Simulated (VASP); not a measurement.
# MnO (P-6m2) in VASP: notebook

Aim: see how the results for MnO move with the level of theory and the settings. Levels: LDA, PBE+U. Tasks: single point.

Everything below comes from runs of VASP 6.6.1. Logs are shortened: lines on timing, memory, paths and dates and some standing lists are left out, and cuts for length are marked.

## (1) The crystal as given

Symmetry: P-6m2, No. 187, hexagonal system. Conventional cell: a = 2.969 Å, b = 2.969 Å, c = 2.898 Å, α = 90.00°, β = 90.00°, γ = 120.00°. Around Mn (site symmetry -6m2) lie 6 O at 2.24 Å. Around O (site symmetry -6m2) lie 6 Mn at 2.24 Å.

Measurements of this composition are mostly on another form, of space group No. 225.

## (2) Single point, LDA, collinear spin, ferromagnetic start

INCAR reads:

```
SYSTEM = MnO
  PREC = Accurate
  ENCUT = 520
  EDIFF = 1E-7
  ISMEAR = 0
  SIGMA = 0.05
  LREAL = .False.
  LASPH = .True.
  NELM = 120
  ALGO = Normal
  ISIF = 2
  LWAVE = .False.
  LCHARG = .False.
  ISPIN = 2
  MAGMOM = 4 0
  LORBIT = 11
  NUPDOWN = 0
  LMAXMIX = 4
  NBANDS = 20
```

KPOINTS reads:

```
Automatic mesh
0
Gamma
  7 7 7
  0 0 0
```

POSCAR reads:

```
MnO
1.0
    2.9694859100      0.0000000000      0.0000000000
   -1.4847429600      2.5716502300      0.0000000000
    0.0000000000      0.0000000000      2.8980711300
Mn O
1 1
Direct
    0.0000000000      0.0000000000      0.0000000000
    0.6666666667      0.3333333333      0.5000000000
```

Potentials or basis: VASP PAW LDA potentials, release 64 (Mn_pv, O).

On the command line:

```console
> cat potpaw_LDA.64/Mn_pv/POTCAR potpaw_LDA.64/O/POTCAR > POTCAR
> mpirun -np 1 vasp_std > vasp.out
```

OUTCAR:

```text
SYSTEM = MnO
   PREC = Accurate
   ENCUT = 520
   EDIFF = 1E-7
   ISMEAR = 0
   LREAL = .False.
   LASPH = .True.
   NELM = 120
   ISIF = 2
   ISPIN = 2
   LORBIT = 11
   NUPDOWN = 0

 ion  position               nearest neighbor table
   1  0.000  0.000  0.000-   2 2.24   2 2.24   2 2.24   2 2.24   2 2.24   2 2.24
   2  0.667  0.333  0.500-   1 2.24   1 2.24   1 2.24   1 2.24   1 2.24   1 2.24

  LATTYP: Found a hexagonal cell.
 ALAT       =     2.9694859100
 C/A-ratio  =     0.9759504567

  Lattice vectors:

 A1 = (   2.9694859100,   0.0000000000,   0.0000000000)
 A2 = (  -1.4847429600,   2.5716502300,   0.0000000000)
 A3 = (   0.0000000000,   0.0000000000,   2.8980711300)

Analysis of symmetry for initial positions (statically):
=====================================================================
 Subroutine PRICEL returns:
 Original cell was already a primitive cell.

 Routine SETGRP: Setting up the symmetry group for a
 hexagonal supercell.

 Subroutine GETGRP returns: Found 12 space group operations
 (whereof 12 operations were pure point group operations)
 out of a pool of 24 trial point group operations.

The static configuration has the point symmetry D_3h.

Analysis of symmetry for dynamics (positions and initial velocities):
=====================================================================
 Subroutine PRICEL returns:
 Original cell was already a primitive cell.

 Routine SETGRP: Setting up the symmetry group for a
 hexagonal supercell.

 Subroutine GETGRP returns: Found 12 space group operations
 (whereof 12 operations were pure point group operations)
 out of a pool of 24 trial point group operations.

The dynamic configuration has the point symmetry D_3h.

Analysis of structural, dynamic, and magnetic symmetry:
=====================================================================
 Subroutine PRICEL returns:
 Original cell was already a primitive cell.

 Routine SETGRP: Setting up the symmetry group for a
 hexagonal supercell.

 Subroutine GETGRP returns: Found 12 space group operations
 (whereof 12 operations were pure point group operations)
 out of a pool of 24 trial point group operations.

The overall configuration has the point symmetry D_3h.

 Subroutine INISYM returns: Found 12 space group operations
 (whereof 12 operations are pure point group operations),
 and found     1 'primitive' translations

----------------------------------------------------------------------------------------

                                     Primitive cell

  volume of cell :      22.1311

  direct lattice vectors                    reciprocal lattice vectors
     2.969485910  0.000000000  0.000000000     0.336758628  0.194427685  0.000000000
    -1.484742960  2.571650230  0.000000000     0.000000000  0.388855369  0.000000000
     0.000000000  0.000000000  2.898071130     0.000000000  0.000000000  0.345057093

  length of vectors
     2.969485910  2.969485909  2.898071130     0.388855369  0.388855369  0.345057093

  position of ions in fractional coordinates (direct lattice)
     0.000000000  0.000000000  0.000000000
     0.666666667  0.333333333  0.500000000

  ion indices of the primitive-cell ions
   primitive index   ion index
                 1           1
                 2           2

----------------------------------------------------------------------------------------

 KPOINTS: Automatic mesh

Automatic generation of k-mesh.
 Grid dimensions read from file:
 generate k-points for:    7    7    7

 Generating k-lattice:

  Cartesian coordinates                     Fractional coordinates (reciprocal lattice)
     0.048108375  0.027775384  0.000000000     0.142857143  0.000000000  0.000000000
     0.000000000  0.055550767  0.000000000     0.000000000  0.142857143  0.000000000
     0.000000000  0.000000000  0.049293870     0.000000000  0.000000000  0.142857143

  Length of vectors
     0.055550767  0.055550767  0.049293870

  Shift w.r.t. Gamma in fractional coordinates (k-lattice)
     0.000000000  0.000000000  0.000000000

 Subroutine IBZKPT returns following result:
 ===========================================

 Found     32 irreducible k-points:

 Following reciprocal coordinates:
            Coordinates               Weight
  0.000000  0.000000  0.000000      1.000000
  0.142857  0.000000  0.000000      6.000000
  0.285714  0.000000  0.000000      6.000000
  0.428571  0.000000  0.000000      6.000000
  0.142857  0.142857  0.000000      6.000000
  0.285714  0.142857  0.000000     12.000000
[... 16 lines left out ...]
  0.428571  0.142857  0.285714     12.000000
  0.285714  0.285714  0.285714     12.000000
 [... further k-points ...]
   k-points           NKPTS =     32   k-points in BZ     NKDIM =     32   number of bands    NBANDS=     20
   number of dos      NEDOS =    301   number of ions     NIONS =      2
   total plane-waves  NPLWV =  13824
   dimension x,y,z NGX =    24 NGY =   24 NGZ =   24
   dimension x,y,z NGXF=    48 NGYF=   48 NGZF=   48
   ions per type =               1   1
   NGX,Y,Z   is equivalent  to a cutoff of  13.44, 13.44, 13.77 a.u.
   NGXF,Y,Z  is equivalent  to a cutoff of  26.87, 26.87, 27.53 a.u.
 SYSTEM =  MnO
   PREC   = accura    normal or accurate (medium, high low for compatibility)
   ISTART =      0    job   : 0-new  1-cont  2-samecut
   ICHARG =      2    charge: 1-file 2-atom 10-const
   ISPIN  =      2    spin polarized calculation?
   LNONCOLLINEAR =      F non collinear calculations
   LSORBIT =      F    spin-orbit coupling
   LASPH  =      T    aspherical Exc in radial PAW
   ENCUT  =  520.0 eV  38.22 Ry    6.18 a.u.   5.52  5.52  5.39*2*pi/ulx,y,z
   NELM   =    120;   NELMIN=  2; NELMDL= -5     # of ELM steps
   EDIFF  = 0.1E-06   stopping-criterion for ELM
   LREAL  =      F    real-space projection
   EDIFFG = 0.1E-05   stopping-criterion for IOM
   NSW    =      0    number of steps for IOM
   IBRION =     -1    ionic relax: 0-MD 1-quasi-New 2-CG
   NFREE  =      0    steps in history (QN), initial steepest desc. (CG)
   ISIF   =      2    stress and relaxation
   ISYM   =      2    0-nonsym 1-usesym 2-fastsym
   POTIM  = 0.5000    time-step for ionic-motion
   TEBEG  =    0.0;   TEEND  =   0.0 temperature during run
   PSTRESS=    0.0 pullay stress
   NELECT =      19.0000    total number of electrons
   NUPDOWN=       0.0000    fix difference up-down
   EMIN   =  10.00;   EMAX   =-10.00  energy-range for DOS
   EFERMI =   0.00;   METHOD = LEGACY
   ISMEAR =     0;   SIGMA  =   0.05  broadening in eV -4-tet -1-fermi 0-gaus
   EFERMI_NEDOS =   21; number of points for ismear=-14 and -15
   IALGO  =     38    algorithm
   IMIX   =      4    mixing-type and parameters
     AMIX     =   0.40;   BMIX     =  1.00
     AMIX_MAG =   1.60;   BMIX_MAG =  1.00
  volume/ion in A,a.u.               =      11.07        74.67
  Fermi-wavevector in a.u.,A,eV,Ry     =   1.555937  2.940294 32.938881  2.420939
  Thomas-Fermi vector in A             =   2.659805
   LORBIT       =     11    0 simple, 1 ext, 2 COOP (PROOUT), +10 PAW based schemes
   GGA     = CA    functional components
   LHFCALC =     F    Hartree Fock is set to
   AEXX    =    0.0000 exact exchange contribution
   IVDW    =     0    specifies the selected vdW correction
   LEPSILON=     F    determine dielectric tensor
   LRPA    =     F    only Hartree local field effects (RPA)
 spin polarized calculation
 Gauss-broadening in eV      SIGMA  =   0.05
  energy-cutoff  :      520.00
  volume of cell :       22.13
 maximum number of plane-waves:       617
 NGX is ok and might be reduce to    24
   NGX = 11   NGY = 11   NGZ = 11

 number of electron      18.9999986 magnetization      -0.0000534

 number of electron      18.9999986 magnetization       0.0000154

 Free energy of the ion-electron system (eV)
  ---------------------------------------------------
  ext. energy  EPLUGINS =         0.00000000
  ---------------------------------------------------
  free energy    TOTEN  =       -15.96641306 eV

  energy without entropy =      -15.95766290  energy(sigma->0) =      -15.96203798

 E-fermi :   6.3373     XC(G=0): -12.4778

 val. band max:        6.3370469606   @ k =   0.1429   0.1429   0.1429
 cond. band min:       6.3528282433   @ k =   0.4286   0.1429   0.0000
 fundamental gap:      0.0157812828
 Fermi energy:         6.3372780348

 spin component 1

 k-point     1 :       0.0000    0.0000    0.0000
  band No.  band energies     occupation
      1     -41.5313      1.00000
      2     -41.4191      1.00000
      3     -41.4191      1.00000
      4     -13.2651      1.00000
      5       2.2305      1.00000
      6       2.2305      1.00000
[... 12 lines left out ...]
     19      30.8168      0.00000
     20      30.8168      0.00000
[... 507 lines left out ...]
 k-point    24 :       0.2857    0.2857    0.2857
  band No.  band energies     occupation
      1     -41.5707      1.00000
      2     -41.4916      1.00000
      3     -41.4668      1.00000
      4     -12.1086      1.00000
      5       0.1609      1.00000
      6       0.6005      1.00000
[... 12 lines left out ...]
     19      32.7174      0.00000
     20      33.8645      0.00000

 [... further k-points ...]

 spin component 2

 k-point     1 :       0.0000    0.0000    0.0000
  band No.  band energies     occupation
      1     -41.5317      1.00000
      2     -41.4190      1.00000
      3     -41.4190      1.00000
      4     -13.2650      1.00000
      5       2.2307      1.00000
      6       2.2307      1.00000
[... 12 lines left out ...]
     19      30.8169      0.00000
     20      30.8169      0.00000
[... 507 lines left out ...]
 k-point    24 :       0.2857    0.2857    0.2857
  band No.  band energies     occupation
      1     -41.5711      1.00000
      2     -41.4915      1.00000
      3     -41.4667      1.00000
      4     -12.1085      1.00000
      5       0.1608      1.00000
      6       0.6006      1.00000
[... 12 lines left out ...]
     19      32.7174      0.00000
     20      33.8644      0.00000

 [... further k-points ...]
[... 5 lines left out ...]
  --------------------------------------------------------------------------------------
  -------------------------------------------------------------------------------------
  Total       -6.4905796     -6.4905795     -6.8330787      0.0000000      0.0000000      0.0000000
  in kB     -469.8852909   -469.8852894   -494.6805042      0.0000009      0.0000000      0.0000000
  external PRESSURE =    -478.1503615 kB  Pullay stress =       0.0000000 kB

 VOLUME and BASIS-vectors are now :
 -----------------------------------------------------------------------------
  energy-cutoff  :      520.00
  volume of cell :       22.13
      direct lattice vectors                 reciprocal lattice vectors
     2.969485910  0.000000000  0.000000000     0.336758628  0.194427685  0.000000000
    -1.484742960  2.571650230  0.000000000     0.000000000  0.388855369  0.000000000
     0.000000000  0.000000000  2.898071130     0.000000000  0.000000000  0.345057093

 POSITION                                       TOTAL-FORCE (eV/Angst)
 -----------------------------------------------------------------------------------
      0.00000      0.00000      0.00000         0.000000      0.000000      0.000000
      1.48474      0.85722      1.44904        -0.000000      0.000000      0.000000
 -----------------------------------------------------------------------------------
    total drift:                               -0.000000      0.000000      0.000000

  FREE ENERGIE OF THE ION-ELECTRON SYSTEM (eV)
  ---------------------------------------------------
  free  energy   TOTEN  =       -15.9664130550 eV

  energy  without entropy=      -15.9576628984  energy(sigma->0) =      -15.96203798

 total charge

# of ion       s       p       d       tot
------------------------------------------
    1        0.198   6.171   5.043  11.411
    2        1.568   3.263   0.000   4.831
--------------------------------------------------
tot          1.765   9.434   5.043  16.242

 magnetization (x)

# of ion       s       p       d       tot
------------------------------------------
    1       -0.000  -0.000  -0.000  -0.000
    2       -0.000   0.000   0.000   0.000
--------------------------------------------------
tot         -0.000   0.000  -0.000   0.000
```

Wall time 13 s (1 thread of Intel Xeon 6975P-C (Granite Rapids), shared host); peak memory 0.14 GiB.

Results:

```
Free energy                                           : -15.9664 eV
Pressure                                              : -47.8 GPa
Net moment                                            : 0.00 μB per cell
Valence electrons inside the program's atomic spheres : Mn 11.41; O 4.83
```

Caveat: the moment is held away from its start; the starting moments collapsed, and a magnetic state may lie lower; the pressure on the cell as given is tens of GPa; the total moment is fixed, so each spin has its own Fermi level.

## (3) Single point, LDA, non-collinear spin, random start, spin-orbit coupling

INCAR reads:

```
PREC = Accurate
ENCUT = 520
EDIFF = 1E-6
ISMEAR = 0
SIGMA = 0.05
LREAL = F
LASPH = T
NELM = 100
ALGO = Normal
ISIF = 2
LWAVE = F
LCHARG = T
MAGMOM = 0.17 -1.364 -0.205 0 0 0
LORBIT = 11
LSORBIT = T
GGA_COMPAT = F
LORBMOM = T
LMAXMIX = 4
GGA = CA
LVHAR = T
NBANDS = 31
```

KPOINTS reads:

```
regular mesh
0
Gamma
  7 7 7
```

POSCAR is that of step 2.

Potentials or basis: VASP PAW LDA potentials, release 64 (Mn_pv, O).

On the command line:

```console
> cat potpaw_LDA.64/Mn_pv/POTCAR potpaw_LDA.64/O/POTCAR > POTCAR
> mpirun -np 1 vasp_ncl > vasp.out
```

Wall time 3.5 min (1 thread of Intel Xeon 6975P-C (Granite Rapids), shared host); peak memory 0.43 GiB.

Results (log left out):

```yaml
Free_energy: -17.1809 eV
Pressure: -19.8 GPa
Net_moment: 4.43 μB per cell
Valence_electrons_inside_the_program's_atomic_spheres: Mn 11.38; O 4.91
```

Stress tensor (GPa, compression positive):
```
-14.35   0.00   0.00
  0.00 -14.36   0.00
  0.00   0.00 -30.80
```

Moments on the atoms (μB; x, y, z):
```
Mn   0.49 -3.94 -0.59
O    0.02 -0.16 -0.02
```

Caveat: so large a pressure means that the cell lies far from this level's equilibrium, or that cutoff or potentials fall short; a cell with one magnetic atom can't hold antiferromagnetic order, which such compounds often take.

[end of part 1 of 2]
